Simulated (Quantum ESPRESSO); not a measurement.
# Near-edge structure at the B K edge of BN (Qingsongite, F-43m)

What does one-electron theory with a core hole give for the B K edge of BN (Qingsongite, F-43m)?

Main program and level: Quantum ESPRESSO 7.5; X-ray absorption near-edge structure, plane-wave PAW LDA, one-electron final states by a Lanczos continued fraction.

## Step 1: The starting structure

It takes space group F-43m (No. 216, cubic). Conventional cell: a = 3.615 Å, b = 3.615 Å, c = 3.615 Å, α = 90.00°, β = 90.00°, γ = 90.00°. Nearest to N lie 4 B at 1.57 Å. Nearest to B lie 4 N at 1.57 Å. Farther neighbours and most contacts between anions are not listed.

Coordinates:

```cif
data_structure
_symmetry_space_group_name_H-M 'P 1'
_symmetry_Int_Tables_number 1
_cell_length_a 2.5562
_cell_length_b 2.5562
_cell_length_c 2.5562
_cell_angle_alpha 60.000
_cell_angle_beta 60.000
_cell_angle_gamma 60.000
_cell_volume 11.81
loop_
_atom_site_label
_atom_site_type_symbol
_atom_site_fract_x
_atom_site_fract_y
_atom_site_fract_z
_atom_site_occupancy
N1 N 0.75000 0.75000 0.75000 1
B2 B 0.00000 0.00000 0.00000 1
```

## Step 2: Ground state of the crystal

The ground state comes first: it tells whether the system has a gap, which decides how the excited electron is treated.

Input file scf.in:

```
&control
   calculation='scf', prefix='x', pseudo_dir='../pp', outdir='tmp', tprnfor=.true.
/
&system
   ibrav=0, nat=2, ntyp=2, nbnd=8
   ecutwfc=57, ecutrho=370
   occupations='smearing', smearing='mv', degauss=0.015
/
&electrons
   conv_thr=2.0e-08, electron_maxstep=120
   mixing_beta=0.5
/
ATOMIC_SPECIES
N 1.0 N.lda-n-kjpaw.UPF
Ba 1.0 B.lda-n-kjpaw.UPF
CELL_PARAMETERS angstrom
  0.00000000 1.80750000 1.80750000
  1.80750000 0.00000000 1.80750000
  1.80750000 1.80750000 0.00000000
ATOMIC_POSITIONS crystal
N    0.75000000 0.75000000 0.75000000
Ba   0.00000000 0.00000000 0.00000000
K_POINTS automatic
13 13 13 0 0 0
```

Input file N.lda-n-kjpaw.ld1.in:

```
&input
   title='N', zed=7., rel=1, iswitch=3, dft='PZ',
   config='[He] 2s2 2p3'
/
&inputp
   file_pseudopw='N.lda-n-kjpaw.UPF', author='',
   lpaw=.true.,
   pseudotype=3,
   lloc=-1,
   rcloc=1.2,
   which_augfun='PSQ',
   rmatch_augfun_nc=.true.,
   nlcc=.true.,
   new_core_ps=.true.,
   rcore=0.7,
   tm=.true.,
   lgipaw_reconstruction=.true., use_paw_as_gipaw=.true.
/
4
2S  1  0  2.00  0.00  1.00  1.30  0.0
2S  1  0  0.00  2.00  1.00  1.30  0.0
2P  2  1  3.00  0.00  0.90  1.35  0.0
2P  2  1  0.00  0.05  0.90  1.35  0.0
```

Input file B.lda-n-kjpaw.ld1.in:

```
&input
   title='B', zed=5., rel=1, iswitch=3, dft='PZ',
   config='[He] 2s2 2p1'
/
&inputp
   file_pseudopw='B.lda-n-kjpaw.UPF', author='',
   lpaw=.true.,
   pseudotype=3,
   lloc=-1,
   rcloc=1.2,
   which_augfun='PSQ',
   rmatch_augfun_nc=.true.,
   nlcc=.true.,
   new_core_ps=.true.,
   rcore=0.9,
   tm=.true.,
   lgipaw_reconstruction=.true., use_paw_as_gipaw=.true.
/
4
2S  1  0  2.00  0.00  1.00  1.20  0.0
2S  1  0  0.00  3.00  1.00  1.20  0.0
2P  2  1  1.00  0.00  1.00  1.40  0.0
2P  2  1  0.00  1.50  1.00  1.40  0.0
```

Command:

```
> OMP_NUM_THREADS=1 mpirun --oversubscribe --bind-to none -np 8 pw.x -nk 8 -in scf.in > scf.out
```

What it wrote:

```text
     [... banner and references ...]
using ibrav=0 with symmetry is DISCOURAGED, use correct ibrav instead

     G-vector sticks info
     --------------------

     Using Slab Decomposition

     bravais-lattice index     =            0
     lattice parameter (alat)  =       4.8305  a.u.
     unit-cell volume          =      79.7006 (a.u.)^3
     number of atoms/cell      =            2
     number of atomic types    =            2
     number of electrons       =         8.00
     number of Kohn-Sham states=            8
     kinetic-energy cutoff     =      57.0000  Ry
     charge density cutoff     =     370.0000  Ry
     scf convergence threshold =      2.0E-08
     mixing beta               =       0.5000
     number of iterations used =            8  plain     mixing
     Exchange-correlation= SLA  PZ   NOGX NOGC
                           (   1   1   0   0   0   0   0)

     celldm(1)=   4.830501  celldm(2)=   0.000000  celldm(3)=   0.000000
     celldm(4)=   0.000000  celldm(5)=   0.000000  celldm(6)=   0.000000

     crystal axes: (cart. coord. in units of alat)
               a(1) = (   0.000000   0.707107   0.707107 )
               a(2) = (   0.707107   0.000000   0.707107 )
               a(3) = (   0.707107   0.707107   0.000000 )

     reciprocal axes: (cart. coord. in units 2 pi/alat)
               b(1) = ( -0.707107  0.707107  0.707107 )
               b(2) = (  0.707107 -0.707107  0.707107 )
               b(3) = (  0.707107  0.707107 -0.707107 )

     ../pp/N.lda-n-kjpaw.UPF
     Pseudo is Projector augmented-wave + core cor, Zval =  5.0
     Shape of augmentation charge: PSQ
     Using radial grid of 1085 points,  4 beta functions with:
                l(1) =   0
                l(2) =   0
                l(3) =   1
                l(4) =   1
     Q(r) pseudized with 0 coefficients

     ../pp/B.lda-n-kjpaw.UPF
     Pseudo is Projector augmented-wave + core cor, Zval =  3.0
     Shape of augmentation charge: PSQ
     Using radial grid of 1059 points,  4 beta functions with:
                l(1) =   0
                l(2) =   0
                l(3) =   1
                l(4) =   1
     Q(r) pseudized with 0 coefficients

     atomic species   valence    mass     pseudopotential
     N                 5.00     1.00000     N ( 1.00)
     Ba                3.00     1.00000     B ( 1.00)

     24 Sym. Ops. (no inversion) found

   Cartesian axes

     site n.     atom                  positions (alat units)
         1        N      tau(   1) = (   1.0606602   1.0606602   1.0606602  )
         2        Ba     tau(   2) = (   0.0000000   0.0000000   0.0000000  )

     number of k points=    84  Marzari-Vanderbilt smearing, width (Ry)=  0.0150
                       cart. coord. in units 2pi/alat
        k(    1) = (   0.0000000   0.0000000   0.0000000), wk =   0.0009103
        k(    2) = (   0.0543928   0.0543928  -0.0543928), wk =   0.0072827
        k(    3) = (   0.1087857   0.1087857  -0.1087857), wk =   0.0072827
        k(    4) = (   0.1631785   0.1631785  -0.1631785), wk =   0.0072827
        k(    5) = (   0.2175713   0.2175713  -0.2175713), wk =   0.0072827
[...]
k(   82) = (  -0.0543928  -0.4895355   0.7071068), wk =   0.0218480
        k(   83) = (   0.0000000  -0.4351426   0.6527140), wk =   0.0218480
        k(   84) = (  -0.0543928  -0.3807498   0.7071068), wk =   0.0218480

     Dense  grid:     9577 G-vectors     FFT dimensions: (  30,  30,  30)

     Smooth grid:     4645 G-vectors     FFT dimensions: (  24,  24,  24)

     Initial potential from superposition of free atoms

     starting charge       7.9998, renormalised to       8.0000
     Starting wfcs are    8 randomized atomic wfcs
     Checking if some PAW data can be deallocated...

     per-process dynamical memory:    12.5 Mb

     Self-consistent Calculation

     iteration #  1     ecut=    57.00 Ry     beta= 0.50
[...]
iteration #  6     ecut=    57.00 Ry     beta= 0.50
     Davidson diagonalization with overlap
     ethr =  6.87E-08,  avg # of iterations =  1.3

     total energy              =     -38.61232968 Ry
     estimated scf accuracy    <       0.00000007 Ry

     iteration #  7     ecut=    57.00 Ry     beta= 0.50
     Davidson diagonalization with overlap
     ethr =  8.83E-10,  avg # of iterations =  2.0

     End of self-consistent calculation

          k = 0.0000 0.0000 0.0000 (   561 PWs)   bands (ev):

    -9.1929  10.9070  10.9070  10.9070  19.6179  19.6179  19.6179  21.3118

          k = 0.0544 0.0544-0.0544 (   573 PWs)   bands (ev):

    -9.0483  10.1239  10.7495  10.7495  19.8171  19.8538  19.8538  21.7744

          k = 0.1088 0.1088-0.1088 (   573 PWs)   bands (ev):

    -8.6187   8.2666  10.3566  10.3566  20.1472  20.4225  20.4225  22.9066

          k = 0.1632 0.1632-0.1632 (   576 PWs)   bands (ev):

    -7.9192   6.0143   9.8824   9.8824  20.4721  21.0178  21.0178  24.1091

          k = 0.2176 0.2176-0.2176 (   589 PWs)   bands (ev):

    -6.9877   3.7520   9.4510   9.4510  20.7697  21.3897  21.3897  25.0296

          k = 0.2720 0.2720-0.2720 (   589 PWs)   bands (ev):

[...]
k = 0.1088-0.0000 0.0000 (   565 PWs)   bands (ev):

[...]
k =-0.2720-0.3807 0.3807 (   577 PWs)   bands (ev):

[...]
k =-0.2176-0.3264 0.3264 (   582 PWs)   bands (ev):

[...]
k =-0.1632-0.2720 0.2720 (   581 PWs)   bands (ev):

[...]
k =-0.1088-0.2176 0.2176 (   577 PWs)   bands (ev):

[...]
k =-0.0544-0.1632 0.1632 (   570 PWs)   bands (ev):

[...]
k = 0.0000-0.1088 0.1088 (   565 PWs)   bands (ev):

[...]
k = 0.2176-0.0000 0.0000 (   572 PWs)   bands (ev):

[...]
k = 0.0000-0.2176 0.2176 (   576 PWs)   bands (ev):

[...]
k = 0.3264-0.0000 0.0000 (   576 PWs)   bands (ev):

[...]
k = 0.2176 0.1088 0.0000 (   571 PWs)   bands (ev):

[...]
k = 0.3264 0.1088 0.0000 (   578 PWs)   bands (ev):

[...]
k = 0.3807 0.1632-0.0544 (   580 PWs)   bands (ev):

[...]
k = 0.4351 0.2176-0.1088 (   580 PWs)   bands (ev):

[...]
k = 0.4351 0.1088 0.0000 (   581 PWs)   bands (ev):

[...]
k = 0.4895 0.1632-0.0544 (   582 PWs)   bands (ev):

[...]
k = 0.5439 0.1088 0.0000 (   584 PWs)   bands (ev):

[...]
k = 0.0000-0.5439 0.6527 (   582 PWs)   bands (ev):

[...]
k = 0.4351 0.2176 0.0000 (   578 PWs)   bands (ev):

[...]
k =-0.0544-0.3807 0.5983 (   575 PWs)   bands (ev):

[...]
k = 0.0000-0.3264 0.5439 (   574 PWs)   bands (ev):

[...]
k =-0.0544-0.4895 0.7071 (   583 PWs)   bands (ev):

    -3.4555   2.6912   4.8343   5.0092  18.2456  22.5291  25.9404  27.8740

          k = 0.0000-0.4351 0.6527 (   586 PWs)   bands (ev):

    -3.2746   2.9891   3.7196   5.2339  19.2425  23.7771  25.2062  27.0273

          k =-0.0544-0.3807 0.7071 (   581 PWs)   bands (ev):

    -3.2897   3.0910   3.9192   4.7930  20.2439  23.8223  24.9986  26.3225

     the Fermi energy is    12.2429 ev

!    total energy              =     -38.61232969 Ry
     total all-electron energy =      -158.230575 Ry
     estimated scf accuracy    <          5.1E-09 Ry
     smearing contrib. (-TS)   =       0.00000000 Ry
     internal energy E=F+TS    =     -38.61232969 Ry

     The total energy is F=E-TS. E is the sum of the following terms:
     one-electron contribution =       4.97097810 Ry
     hartree contribution      =       3.58564880 Ry
     xc contribution           =      -8.85830022 Ry
     ewald contribution        =     -26.34078590 Ry
     one-center paw contrib.   =     -11.96987046 Ry

     convergence has been achieved in   7 iterations

     Forces acting on atoms (cartesian axes, Ry/au):

     atom    1 type  1   force =    -0.00000000   -0.00000000    0.00000000
     atom    2 type  2   force =    -0.00000000    0.00000000   -0.00000000

     Total force =     0.000000     Total SCF correction =     0.000000

     XML data file, charge density, pseudopotentials, collected wavefunctions

=------------------------------------------------------------------------------=
   JOB DONE.
=------------------------------------------------------------------------------=
```

Wall time 1.4 s (8 MPI ranks of Arm Neoverse V2, shared host); peak memory 0.05 GiB; 10 s of CPU time.

Absorbing atoms carry a label of their own (element plus a letter or digit), as the spectrum program needs them as separate species.

The mesh shows a gap of 4.45 eV, so the hole is first treated in a charged cell, without the excited electron.

## Step 3: Spectrum without a core hole, B atom 2

This cheap baseline ignores the attraction of the hole: it shows the absorber's empty states as they are in the ground state.

The absorber has 4 N at 1.57 Å (tetrahedral, site symmetry -43m).

Input file xspectra.in:

```
&input_xspectra
   calculation='xanes_dipole', edge='K'
   prefix='x', outdir='tmp', xiabs=2, xe0=13.1297
   xonly_plot=.false., x_save_file='xanes.sav'
   xniter=3000, xcheck_conv=20, xerror=0.005
   xcoordcrys=.false., xepsilon(1)=1, xepsilon(2)=0, xepsilon(3)=0
/
&plot
   xnepoint=413, xemin=-10, xemax=45, terminator=.true., cut_occ_states=.true.
   xgamma=0.4
/
&pseudos
   filecore='../B.wfc'
/
&cut_occ
   cut_desmooth=0.1, cut_stepl=0.05, cut_stepu=0.05, cut_ierror=1e-5
/
11 11 11 0 0 0
```

Command:

```
> OMP_NUM_THREADS=1 mpirun --oversubscribe --bind-to none -np 8 xspectra.x -nk 8 -in xspectra.in > xspectra.out
```

What it wrote:

```text
     [... banner and references ...]
Reading input_file

     calculation: xanes_dipole

     xepsilon  [cartesian coordinates]:   1.000000   0.000000   0.000000

     xonly_plot: FALSE
        => complete calculation: Lanczos + spectrum plot

     filecore (core-wavefunction file): ../B.wfc

     main plot parameters:
        cut_occ_states: TRUE
        gamma_mode:  constant
        -> using xgamma [eV]:  0.40
        xemin [eV]: -10.00
        xemax [eV]:  45.00
        xnepoint:  413
        xe0 [eV]:  13.129700 (energy zero read in input file)

[...]
Results of STEP 1 successfully written in x_save_file
     x_save_file name:
     ->  xanes.sav
     x_save_file version:  2

     ... End STEP 1 ...

     ... Begin STEP 2 ...

     The spectrum is calculated using the following parameters:
        xe0 [eV]:   13.1297
        the occupied states are elimintate from the spectrum
        xemin [eV]: -10.00
        xemax [eV]:  45.00
        xnepoint:  413
        constant broadening parameter [eV]:    0.400
        Core level energy [eV]:  -188.0
         (from electron binding energy of neutral atoms in X-ray data booklet)

     Cross-section successfully written in xanes.dat

     ... End STEP 2 ...

                                END JOB XSpectra
```

It took 6.8 s on 8 MPI ranks; peak memory 0.11 GiB.

The B K spectrum, B atom 2, no core hole (energy from the lowest empty level; intensity scaled to a mean of 1 over the first 20 eV; the points at xe0, where the cut of filled states can leave a spike, are interpolated):

```csv
E (eV),intensity
-2.0,0.03
-1.0,0.05
0.0,0.09
1.0,0.19
2.0,0.35
3.0,0.60
4.0,1.03
5.0,1.54
6.0,1.93
7.0,2.01
8.0,1.86
9.0,1.29
10.0,1.82
11.0,1.52
12.0,1.83
13.0,0.78
14.0,0.53
15.0,0.68
16.0,0.55
17.0,0.34
18.0,0.41
19.0,0.35
20.0,0.84
21.0,2.32
22.0,3.54
23.0,1.40
24.0,0.82
25.0,0.44
26.0,0.30
27.0,0.32
28.0,0.32
29.0,0.66
30.0,0.42
31.0,0.17
32.0,0.18
```

Main maxima below 24 eV (height): 6.6 eV (2.20), 10.3 eV (2.02), 11.9 eV (1.86), 15.0 eV (0.68), 17.8 eV (0.45) and 22.0 eV (3.56). A K edge sees empty p states; a tetrahedral site has σ* states alone, so there is no π* peak.

## Step 4: Another broadening

The final state's lifetime shortens with energy, so measured features broaden above the edge; the saved Lanczos coefficients are redrawn with a width that grows.

Input file xspectra_plot.in:

```
&input_xspectra
   calculation='xanes_dipole', edge='K'
   prefix='x', outdir='tmp', xiabs=2, xe0=13.1297
   xonly_plot=.true., x_save_file='xanes.sav'
   xniter=3000, xcheck_conv=20, xerror=0.005
   xcoordcrys=.false., xepsilon(1)=1, xepsilon(2)=0, xepsilon(3)=0
/
&plot
   xnepoint=413, xemin=-10, xemax=45, terminator=.true., cut_occ_states=.true.
   gamma_mode='variable', gamma_energy(1)=4, gamma_energy(2)=25, gamma_value(1)=0.3, gamma_value(2)=2.5
/
&pseudos
   filecore='../B.wfc'
/
&cut_occ
   cut_desmooth=0.1, cut_stepl=0.05, cut_stepu=0.05, cut_ierror=1e-5
/
11 11 11 0 0 0
```

Command:

```
> OMP_NUM_THREADS=1 xspectra.x -in xspectra_plot.in > xspectra_plot.out
```

What it wrote:

```text
     [... banner and references ...]
Reading input_file
     -------------------------------------------------------------------------

     calculation: xanes_dipole

     xonly_plot: TRUE
        => only the spectrum plot

     main plot parameters:
        cut_occ_states: TRUE
        gamma_mode:  variable
        -> first, constant up to point ( 4.00, 0.30) [eV]
        -> then, linear up to point (25.00, 2.50) [eV]
        -> finally, constant up to xemax
        xemin [eV]: -10.00
        xemax [eV]:  45.00
        xnepoint:  413
[...]
xemin [eV]: -10.00
        xemax [eV]:  45.00
        xnepoint:  413
        energy-dependent broadening parameter:
         -> first, constant up to point ( 4.00, 0.30) [eV]
         -> then, linear up to point (25.00, 2.50) [eV]
         -> finally, constant up to xemax
        Core level energy [eV]:  -188.0
         (from electron binding energy of neutral atoms in X-ray data booklet)

     Cross-section successfully written in xanes.dat

     -------------------------------------------------------------------------
                                END JOB XSpectra
     -------------------------------------------------------------------------
[key lines of the parts left out:]
Fermi level [eV]:  10.9070
```

The job ended after 8 s (1 MPI rank; peak memory 0.13 GiB).

With a Lorentzian half width 0.3 eV up to 4 eV, rising linearly to 2.5 eV at 25 eV (counted from xe0, 2.2 eV below the zero used here), the maxima are 6.6 eV (1.83), 10.2 eV (1.50) and 21.7 eV (1.33).

## Step 5: Reference energy of the supercell

The photon energy needs a difference of total energies, so the cell and mesh of the coming hole run are first run without a hole.

Input file scf.in:

```
&control
   calculation='scf', prefix='x', pseudo_dir='../pp', outdir='tmp', tprnfor=.true.
/
&system
   ibrav=0, nat=16, ntyp=2, nbnd=36
   ecutwfc=57, ecutrho=370
   occupations='fixed'
/
&electrons
   conv_thr=1.6e-07, electron_maxstep=120
   mixing_beta=0.5
/
ATOMIC_SPECIES
N 1.0 N.lda-n-kjpaw.UPF
B 1.0 B.lda-n-kjpaw.UPF
CELL_PARAMETERS angstrom
  0.00000000 3.61500000 3.61500000
  3.61500000 0.00000000 3.61500000
  3.61500000 3.61500000 0.00000000
ATOMIC_POSITIONS crystal
N    0.37500000 0.37500000 0.37500000
N    0.37500000 0.37500000 0.87500000
N    0.37500000 0.87500000 0.37500000
N    0.87500000 0.37500000 0.37500000
N    0.37500000 0.87500000 0.87500000
N    0.87500000 0.37500000 0.87500000
N    0.87500000 0.87500000 0.37500000
N    0.87500000 0.87500000 0.87500000
B    0.00000000 0.00000000 0.00000000
B    0.00000000 0.00000000 0.50000000
B    0.00000000 0.50000000 0.00000000
B    0.50000000 0.00000000 0.00000000
B    0.00000000 0.50000000 0.50000000
B    0.50000000 0.00000000 0.50000000
B    0.50000000 0.50000000 0.00000000
B    0.50000000 0.50000000 0.50000000
K_POINTS automatic
4 4 4 0 0 0
```

Command:

```
> OMP_NUM_THREADS=1 mpirun --oversubscribe --bind-to none -np 8 pw.x -nk 8 -in scf.in > scf.out
```

What it wrote:

```text
     [... banner and references ...]
[banner, memory and clock lines left out]
Found identity + (  0.0000  0.0000 -0.5000) symmetry
     This is a supercell, fractional translations are disabled
     using ibrav=0 with symmetry is DISCOURAGED, use correct ibrav instead

     G-vector sticks info

     bravais-lattice index     =            0
     lattice parameter (alat)  =       9.6610  a.u.
     unit-cell volume          =     637.6047 (a.u.)^3
     number of atoms/cell      =           16
[...]
atom    2 type  1   force =    -0.00000007   -0.00000007    0.00000007
     atom    3 type  1   force =    -0.00000007    0.00000007   -0.00000007
[...]
atom   15 type  2   force =     0.00000000   -0.00000000    0.00000001
     atom   16 type  2   force =    -0.00000000    0.00000000    0.00000000

     Total force =     0.000000     Total SCF correction =     0.000001
     SCF correction compared to forces is large: reduce conv_thr to get better values

     XML data file, charge density, pseudopotentials, collected wavefunctions
[key lines of the parts left out:]
!    total energy              =    -308.89849278 Ry
convergence has been achieved in  11 iterations
```

It took 5.6 s on 8 MPI ranks; peak memory 0.11 GiB; 44 s of CPU time.

Reference energy: -17222.691 eV with the cores included.

(Part 1 of 4 ends here.)

[Banner, clock and machine lines of the logs are left out without a mark of their own.]

[Logs are printed without paths, hosts, clocks, repeated set-up lines and the standing remarks that a program may print on its own settings, such as how far it seeks lower states.]

[Hosts, paths, dates, database ids (printed as entryN), source tags and the programs' standing remarks are cut or masked in the printed files.]

[Lists of maxima count a maximum above −3 eV only where it reaches 4 % of the highest in the window and stands out from its surroundings by 2 % of it (1.5 % where it reaches 55 %); shoulders and weaker maxima are passed over, and of the rest the first, up to two pre-edge ones and the few strongest are named.]
